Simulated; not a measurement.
# Computed properties of PbSe2 (2H monolayer)

All numbers come from an electronic-structure code. Simulation only: non-magnetic, and no claim that this is the phase found in nature.

The cell is PbSe2 (2H monolayer); cell and atoms were relaxed with r2SCAN. The sheet's in-plane cell has a = 3.879 Å, b = 3.879 Å (γ = 120.0°), and its outermost atoms lie 3.58 Å apart along the normal. Around Pb lie 6 Se at 2.87 Å; around Se lie 3 Pb at 2.87 Å.

```xyz
3
Lattice="3.8790 0.0000 0.0000 -1.9395 3.3593 0.0000 0.0000 0.0000 30.8060" Properties=species:S:1:pos:R:3 pbc="T T F"
Pb    0.0000    2.2396    9.0000
Se    1.9395    1.1198   10.7910
Se    1.9395    1.1198    7.2090
```
The sheet repeats along a and b alone.

Band edges at fixed r2SCAN geometry:
```tsv
level	k mesh	gap (eV)	kind	edges	least direct gap (eV)
LDA	12×12×1	none (overlap 0.41)	–	–	–
PBE	12×12×1	none (overlap 0.42)	–	–	–
PBE+SOC	12×12×1	none (overlap 0.46)	–	–	–
r2SCAN	12×12×1	none (overlap 0.34)	–	–	–
```
All runs use a smearing of 0.02 eV.
Wave cutoffs: 420 eV, 500 eV (r2SCAN).

r2SCAN gives no gap: the lowest nominally empty band dips 0.34 eV below the top of the last filled one (its bottom at M, the top at Γ), so the cell is a metal or semimetal at this level. PBE+SOC gives no gap: the lowest nominally empty band dips 0.46 eV below the top of the last filled one (its bottom at M, the top at Γ), so the cell is a metal or semimetal at this level.

No level opens a gap, but no hybrid is among them, and semilocal functionals can close a real gap.

Only the levels marked +SOC include spin-orbit coupling.

Cost: 6 timed runs behind this (inputs of 3 atoms) took 5.7 to 20 s of wall time each (median 7.9 s), on 2 threads of AMD EPYC 7R13 (Zen 3), plus one NVIDIA H100 GPU for 3 of the runs. For example: r2SCAN relaxation, 7.3 s on one NVIDIA H100 GPU, with 2 threads; LDA single point, 7.7 s on 2 threads; PBE band structure, 12 s on 2 threads; r2SCAN single point, 20 s on 2 threads. The times give a sense of scale, and aren't a controlled comparison. The hosts were shared with other jobs. The program was a development build.
